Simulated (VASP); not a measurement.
# HfSiO4 (P6/mmm) in VASP: notebook, part 2 of 2

VASP 6.6.1. The steps go on from the part before.

## (4) Relaxation of cell and atoms, PBE

This run uses another cell than the first one, of 14.57 Å³/atom, 1.441 times its volume.

File INCAR:

```
PREC     = Normal         # precision mode
ENCUT    = 520            # plane-wave cutoff, eV
EDIFF    = 1E-4           # SCF threshold, eV
ISMEAR   = 0              # smearing method
SIGMA    = 0.15           # smearing width, eV
LREAL    = False          # projectors in reciprocal space
LASPH    = True           # aspherical terms in the spheres
NELM     = 60             # most SCF steps
ALGO     = Fast           # electronic algorithm
ISIF     = 3              # what is computed and relaxed
LWAVE    = False          # write WAVECAR
LCHARG   = False          # write CHGCAR
GGA      = PE             # functional
IBRION   = 2              # ionic algorithm
NSW      = 24             # ionic steps
EDIFFG   = -0.08          # ionic threshold
KPAR     = 2
```

File KPOINTS:

```
Automatic mesh
0
Gamma
  4 4 4
```

File POSCAR:

```
HfSiO4
1.0
   -2.6421064000      2.6421064000      3.1313747200
    2.6421064000     -2.6421064000      3.1313747200
    2.6421064000      2.6421064000     -3.1313747200
Hf Si O
1 1 4
Direct
    0.6845683700      0.6845683700      0.0000000000
    0.1649940300      0.1649940300      0.0000000000
    0.6802392700      0.3238550300      0.6436157600
    0.6802392700      0.0366235100      0.3563842400
    0.3238550300      0.6802392700      0.6436157600
    0.0366235100      0.6802392700      0.3563842400
```

Potentials or basis: VASP PAW PBE potentials, release 64 (Hf_pv, Si, O).

Launch:

```console
$ cat potpaw_PBE.64/Hf_pv/POTCAR potpaw_PBE.64/Si/POTCAR potpaw_PBE.64/O/POTCAR > POTCAR
$ mpirun -np 2 vasp_std > vasp.out
```

OUTCAR:

```text
PREC = Normal
   ENCUT = 520
   EDIFF = 1E-4
   ISMEAR = 0
   LREAL = False
   LASPH = True
   NELM = 60
   ISIF = 3
   GGA = PE
   IBRION = 2
   NSW = 24
   EDIFFG = -0.08

 ion  position               nearest neighbor table
   1  0.685  0.685  0.000-   4 1.88   6 1.88   5 1.88   3 1.88   2 3.01   2 3.25
   2  0.165  0.165  0.000-   1 3.01   1 3.25
   3  0.680  0.324  0.644-   4 1.52   1 1.88
   4  0.680  0.037  0.356-   3 1.52   1 1.88
   5  0.324  0.680  0.644-   6 1.52   1 1.88
   6  0.037  0.680  0.356-   5 1.52   1 1.88

  LATTYP: Found a body centered tetragonal cell.
 ALAT       =     5.2842128000
 C/A-ratio  =     1.1851811570

  Lattice vectors:

 A1 = (  -2.6421064000,   2.6421064000,   3.1313747200)
 A2 = (   2.6421064000,  -2.6421064000,   3.1313747200)
 A3 = (   2.6421064000,   2.6421064000,  -3.1313747200)

Analysis of symmetry for initial positions (statically):
[... 637 lines left out ...]
--------------------------------------- Ionic step       15  -------------------------------------------

 number of electron      38.0000046 magnetization

------------------------ aborting loop because EDIFF is reached ----------------------------------------
[... 75 lines left out ...]
--------------------------------------- Ionic step       17  -------------------------------------------

 number of electron      38.0000042 magnetization

 Free energy of the ion-electron system (eV)
  ---------------------------------------------------
  ext. energy  EPLUGINS =         0.00000000
  ---------------------------------------------------
  free energy    TOTEN  =       -38.62808774 eV

  energy without entropy =      -38.61444194  energy(sigma->0) =      -38.62126484

 E-fermi :   4.3069     XC(G=0): -10.0908

 val. band max:        4.1935403572   @ k =  -0.2500   0.2500   0.2500
 cond. band min:       4.3233011859   @ k =   0.5000   0.5000   0.0000
 fundamental gap:      0.1297608287
 Fermi energy:         4.3068740782

 k-point     1 :       0.0000    0.0000    0.0000
  band No.  band energies     occupation
      1     -27.8769      2.00000
      2     -27.8769      2.00000
      3     -27.3179      2.00000
      4     -20.3999      2.00000
      5     -20.0714      2.00000
      6     -11.6748      2.00000
[... 360 lines left out ...]
  FREE ENERGIE OF THE ION-ELECTRON SYSTEM (eV)
  ---------------------------------------------------
  free  energy   TOTEN  =       -38.6280877363 eV

  energy  without entropy=      -38.6144419395  energy(sigma->0) =      -38.62126484

 reached required accuracy - stopping structural energy minimisation
```

OSZICAR:

```text
N       E                     dE             d eps       ncg     rms          rms(c)
DAV:   1     0.246534369006E+03    0.24653E+03   -0.20647E+04   598   0.154E+03
DAV:   2    -0.236562213166E+02   -0.27019E+03   -0.26441E+03   795   0.351E+02
DAV:   3    -0.426126167760E+02   -0.18956E+02   -0.18567E+02   780   0.884E+01
DAV:   4    -0.429376162039E+02   -0.32500E+00   -0.32456E+00   669   0.121E+01
[... 138 lines left out ...]
       N       E                     dE             d eps       ncg     rms          rms(c)
DAV:   1    -0.386256757869E+02   -0.15657E-02   -0.81562E-01   598   0.551E+00    0.685E-01
RMM:   2    -0.386275816910E+02   -0.19059E-02   -0.22989E-02   612   0.913E-01    0.302E-01
RMM:   3    -0.386280272569E+02   -0.44557E-03   -0.49488E-03   582   0.376E-01    0.133E-01
RMM:   4    -0.386280877363E+02   -0.60479E-04   -0.66257E-04   464   0.140E-01
  17 F= -.38628088E+02 E0= -.38621265E+02  d E =-.397501E-02
```

It took 2 min on 2 MPI ranks of Intel Xeon Platinum 8488C (Sapphire Rapids), shared host; peak memory 0.17 GiB.

What came out:

* Free energy: -38.6281 eV
* Relaxed volume: 13.87 Å³/atom
* Relaxed cell: a = 4.773 Å, b = 4.773 Å, c = 4.773 Å, α = 112.07°, β = 112.07°, γ = 104.40°
* Space group after relaxing (to 0.05 Å): I4/mmm (No. 139)
* Energy gained by relaxing: 155.6 meV/atom
* Ionic steps: 17
* Pressure after relaxing: 0.2 GPa
* Largest force after relaxing: 0.059 eV/Å
* Band gap on the k mesh: none (metal or under the smearing width)

Forces in eV/Å, atoms in the order of the input:
```
Hf   0.000  0.000  0.002
Si   0.000  0.000  0.059
O    0.032  0.000 -0.015
O   -0.032  0.000 -0.015
O    0.000  0.032 -0.015
O    0.000 -0.032 -0.015
```

Step by step:
| step | energy change (eV) | largest force (eV/Å) | pressure (GPa) | volume (Å³) |
| --- | --- | --- | --- | --- |
| 1 | 0.0000 | 3.4604 | 7.05 | 87.44 |
| 2 | 0.7891 | 7.6879 | -7.00 | 95.63 |
| 3 | -0.7634 | 0.3408 | -6.61 | 90.95 |
| 4 | -0.7647 | 0.6245 | -6.31 | 90.76 |
| 5 | -0.6031 | 3.8940 | 3.55 | 84.83 |
| 6 | -0.8331 | 0.6874 | -3.13 | 88.48 |
| 7 | -0.8710 | 0.5610 | 2.24 | 84.22 |
| 8 | -0.8814 | 0.2902 | 0.87 | 85.51 |
| 9 | -0.8807 | 0.2822 | 0.03 | 85.82 |
| 10 | -0.8811 | 0.2855 | 0.13 | 85.68 |
| 11 | -0.8812 | 0.2863 | 0.24 | 85.60 |
| 12 | -0.9117 | 0.2908 | 0.07 | 84.63 |
| 13 | -0.9239 | 0.2366 | -0.17 | 82.93 |
| 14 | -0.9264 | 0.2686 | -0.14 | 83.42 |
| 15 | -0.9246 | 0.5699 | 0.71 | 82.96 |
| 16 | -0.9295 | 0.2103 | 0.26 | 83.21 |
| 17 | -0.9334 | 0.0594 | 0.18 | 83.23 |

Final structure:
```xyz
6
Lattice="-2.6668 2.6668 2.9257 2.6668 -2.6668 2.9257 2.6668 2.6668 -2.9257" Properties=species:S:1:pos:R:3 pbc="T T T"
Hf    0.0000    0.0000    3.9683
Si    0.0000    0.0000    1.0320
O     0.6829    2.6668    1.0474
O    -0.6829    2.6668    1.0474
O     2.6668    0.6829    1.0474
O     2.6668   -0.6829    1.0474
```

Caveat: the k mesh is coarse (spacing up to 0.42 Å⁻¹), so the values aren't converged; the relaxation stopped at a loose force limit of 0.08 eV/Å, so its end isn't a converged minimum.

## (5) Relaxation of cell and atoms, PBE

This run uses another cell than the first one, of 11.57 Å³/atom, 1.144 times its volume.

INCAR is that of step 4.

File KPOINTS:

```
Automatic mesh
0
Gamma
  5 5 5
```

File POSCAR:

```
HfSiO4
1.0
   -1.9229907300      1.9229907300      4.6934130400
    1.9229907300     -1.9229907300      4.6934130400
    1.9229907300      1.9229907300     -4.6934130400
Hf Si O
1 1 4
Direct
    0.2500000000      0.7500000000      0.5000000000
    0.5000000000      0.5000000000      0.0000000000
    0.0417605000      0.5417605000      0.5000000000
    0.7046895000      0.7046895000      0.0000000000
    0.4582395000      0.9582395000      0.5000000000
    0.2953105000      0.2953105000      0.0000000000
```

Launch:

```console
$ cat potpaw_PBE.64/Hf_pv/POTCAR potpaw_PBE.64/Si/POTCAR potpaw_PBE.64/O/POTCAR > POTCAR
$ mpirun -np 2 vasp_std > vasp.out
```

It took 2.1 min on 2 MPI ranks of Intel Xeon Platinum 8488C (Sapphire Rapids), shared host; peak memory 0.19 GiB.

Results (log left out):

* Free energy: -52.6841 eV
* Relaxed volume: 11.52 Å³/atom
* Relaxed cell: a = 5.586 Å, b = 5.586 Å, c = 5.586 Å, α = 140.77°, β = 140.77°, γ = 56.69°
* Space group after relaxing (to 0.05 Å): I-4m2 (No. 119)
* Energy gained by relaxing: 254.3 meV/atom
* Ionic steps: 15
* Pressure after relaxing: -0.4 GPa
* Largest force after relaxing: 0.034 eV/Å
* Band gap on the k mesh: 4.09 eV, indirect (least direct gap 4.26 eV)

Forces on the atoms (eV/Å):
```
Hf   0.000  0.000  0.000
Si   0.000  0.000  0.000
O    0.000  0.000 -0.034
O    0.000  0.000  0.014
O    0.000  0.000  0.034
O    0.000  0.000 -0.014
```

Stress tensor (GPa, compression positive):
```
-0.45  0.00  0.00
 0.00 -0.45  0.00
 0.00  0.00 -0.24
```

The path:
```csv
step,energy change (eV),largest force (eV/Å),pressure (GPa),volume (Å³)
1,0.0000,4.2088,8.94,69.42
2,-0.8012,1.5705,-19.67,76.06
3,-1.0216,2.1460,-12.66,73.68
4,-1.3217,1.8019,6.80,66.85
5,-1.4646,0.5469,-1.31,69.07
6,-1.4647,0.5495,-1.20,68.98
7,-1.4937,0.2732,1.46,68.36
8,-1.4962,0.3594,2.35,68.12
9,-1.5158,0.3584,0.23,68.81
10,-1.5195,0.3467,-0.39,69.13
11,-1.5168,0.3095,-1.97,69.76
12,-1.5201,0.3407,-0.96,69.31
13,-1.5253,0.1108,0.02,69.09
14,-1.5254,0.0929,0.10,69.11
15,-1.5259,0.0337,-0.38,69.15
```

Final structure:
```yaml
crystal:
  lattice:
    - [-1.87518, 1.87518, 4.91633]
    - [1.87518, -1.87518, 4.91633]
    - [1.87518, 1.87518, -4.91633]
  atoms:
    - { symbol: Hf, position: [0.25000, 0.75000, 0.50000] }
    - { symbol: Si, position: [0.50000, 0.50000, 0.00000] }
    - { symbol: O, position: [0.03018, 0.53018, 0.50000] }
    - { symbol: O, position: [0.67851, 0.67851, 0.00000] }
    - { symbol: O, position: [0.46982, 0.96982, 0.50000] }
    - { symbol: O, position: [0.32149, 0.32149, 0.00000] }
```

Levels at points of the mesh, in eV from the valence-band top:
```tsv
k point	band 16	band 17	band 18	band 19	band 20	band 21	band 22	band 23
(0.00, 0.00, 0.00)	-2.29	-1.18	-0.47	-0.47	4.09	4.27	6.96	7.47
```

Caveat: the k mesh is coarse (spacing up to 0.46 Å⁻¹), so the values aren't converged; spin-orbit coupling is left out, which moves the levels of the heavy elements; an odd mesh through Γ misses points on the zone boundary, where band edges often lie; the relaxation stopped at a loose force limit of 0.08 eV/Å, so its end isn't a converged minimum.

## (6) Relaxation of cell and atoms, PBE

Changes to INCAR since step 5:

```diff
@@ -5,3 +5,3 @@
 SIGMA    = 0.15           # smearing width, eV
-LREAL    = False          # projectors in reciprocal space
+LREAL    = Auto         
 LASPH    = True           # aspherical terms in the spheres
```

File KPOINTS:

```
Automatic mesh
0
Gamma
  3 3 3
```

File POSCAR:

```
HfSiO4
1.0
   -3.5147881400      3.5439380600      3.0968081200
    3.5147881400     -3.5439380600      3.0968081200
    3.5147881400      3.5439380600     -3.0968081200
Hf Si O
2 2 8
Direct
    0.1250000000      0.3750000000      0.7500000000
    0.8750000000      0.6250000000      0.2500000000
    0.6250000000      0.8750000000      0.7500000000
    0.3750000000      0.1250000000      0.2500000000
    0.2700000100      0.7149999900      0.5550000200
    0.6599999700      0.7149999900      0.9449999800
    0.3400000300      0.2850000100      0.0550000200
    0.7299999900      0.2850000100      0.4449999800
    0.8120000000      0.2579999900      0.9460000000
    0.8119999900      0.8660000000      0.5540000000
    0.1880000100      0.7420000100      0.0540000100
    0.1880000100      0.1340000000      0.4460000000
```

Potentials or basis: VASP PAW PBE potentials, release 64 (Hf_pv, Si, O).

Launch:

```console
$ cat potpaw_PBE.64/Hf_pv/POTCAR potpaw_PBE.64/Si/POTCAR potpaw_PBE.64/O/POTCAR > POTCAR
$ mpirun -np 2 vasp_std > vasp.out
```

It took 3.1 min on 2 MPI ranks of Intel Xeon Platinum 8488C (Sapphire Rapids), shared host; peak memory 0.23 GiB.

Results (log left out):

```yaml
Free_energy: -108.7099 eV
Relaxed_volume: 10.97 Å³/atom
Relaxed_cell: a = 5.562 Å, b = 5.562 Å, c = 5.562 Å, α = 107.00°, β = 106.95°, γ = 114.59°
Space_group_after_relaxing_to_0.05_Å: I4_1/amd (No. 141)
Energy_gained_by_relaxing: 275.5 meV/atom
Ionic_steps: 15
Pressure_after_relaxing: -0.4 GPa
Largest_force_after_relaxing: 0.073 eV/Å
Band_gap_on_the_k_mesh: 5.42 eV, indirect (least direct gap 5.70 eV)
```

Forces on the atoms (eV/Å):
```
Hf   0.000  0.000 -0.048
Hf   0.000  0.000  0.048
Si   0.000  0.000  0.041
Si   0.000  0.000 -0.041
O    0.000  0.013  0.004
O    0.000 -0.013  0.004
O    0.000  0.013 -0.004
O    0.000 -0.013 -0.004
O   -0.071  0.000 -0.017
O    0.071  0.000 -0.017
O    0.071  0.000  0.017
O   -0.071  0.000  0.017
```

Stress tensor (GPa, compression positive):
```
-0.28  0.00  0.00
 0.00 -0.43  0.00
 0.00  0.00 -0.57
```

Step by step:
| step | energy change (eV) | largest force (eV/Å) | pressure (GPa) | volume (Å³) |
| --- | --- | --- | --- | --- |
| 1 | 0.0000 | 2.8248 | -27.04 | 154.30 |
| 2 | 2.4686 | 9.3179 | 69.10 | 110.67 |
| 3 | -2.8978 | 1.3853 | -1.03 | 132.52 |
| 4 | -2.9050 | 1.4409 | 0.22 | 131.84 |
| 5 | -2.9056 | 1.4719 | 1.00 | 131.42 |
| 6 | -3.1479 | 1.4250 | 1.09 | 130.46 |
| 7 | -3.1480 | 1.3936 | 1.14 | 130.47 |
| 8 | -3.2141 | 1.1526 | 0.15 | 130.94 |
| 9 | -3.2430 | 0.4684 | 0.30 | 130.78 |
| 10 | -3.2879 | 0.2857 | 0.40 | 131.15 |
| 11 | -3.2880 | 0.2875 | 0.58 | 131.17 |
| 12 | -3.3028 | 0.2452 | -0.54 | 131.78 |
| 13 | -3.3028 | 0.2550 | -0.62 | 131.79 |
| 14 | -3.3037 | 0.3024 | -0.01 | 131.50 |
| 15 | -3.3057 | 0.0730 | -0.43 | 131.63 |

Final structure:
```
Hf Si O
1.0
    -3.30812    3.31030    3.00512
     3.30812   -3.31030    3.00512
     3.30812    3.31030   -3.00512
Hf Si O
2 2 8
Cartesian
  3.3081 1.6551 -0.7478
  0.0000 1.6551 3.7530
  3.3081 1.6551 2.2534
  0.0000 1.6551 0.7517
  3.3081 0.4313 1.1630
  3.3081 2.8790 1.1630
  0.0000 0.4313 1.8421
  0.0000 2.8790 1.8421
  1.2249 4.9654 0.3385
  2.0832 1.6551 3.3437
  2.0832 -1.6551 2.6666
  1.2249 1.6551 -0.3385
```

Levels at points of the mesh, in eV from the valence-band top:
```tsv
k point	band 35	band 36	band 37	band 38	band 39	band 40	band 41	band 42
(0.00, 0.00, 0.00)	-0.59	-0.58	-0.54	0.00	5.70	6.00	6.01	6.09
```

Caveat: the k mesh is coarse (spacing up to 0.45 Å⁻¹), so the values aren't converged; spin-orbit coupling is left out, which moves the levels of the heavy elements; an odd mesh through Γ misses points on the zone boundary, where band edges often lie; the relaxation stopped at a loose force limit of 0.08 eV/Å, so its end isn't a converged minimum.

## (7) Overview

```tsv
k mesh	gap on the mesh (eV)	pressure (GPa)	relaxed volume (Å³/atom)	largest force (eV/Å)
5 × 5 × 2	none	0.2	10.50	0.01
3 × 3 × 4	none	0.3	10.35	0.07
4 × 4 × 4	none	0.2	13.87	0.06
5 × 5 × 5	4.09	-0.4	11.52	0.03
3 × 3 × 3	5.42	-0.4	10.97	0.07
```

Alike in all rows: task relaxation of cell and atoms; level PBE; potentials or basis VASP PAW PBE potentials, release 64 (Hf_pv, Si, O); no spin polarisation; cell relaxed; cutoff (eV) 520; smearing gaussian 0.15 eV; the mesh is coarse, so values aren't converged.

Caveats: all runs use coarse meshes; the relaxation stopped at a loose force limit of 0.08 eV/Å, so its end isn't a converged minimum; spin-orbit coupling is left out, which moves the levels of the heavy elements (some runs); an odd mesh through Γ misses points on the zone boundary, where band edges often lie (some runs); the volume moved by over 15 % at a fixed basis, so the end points are rough (some runs).

Total energies depend on the potentials used, so only differences within one code and one set of settings carry meaning.
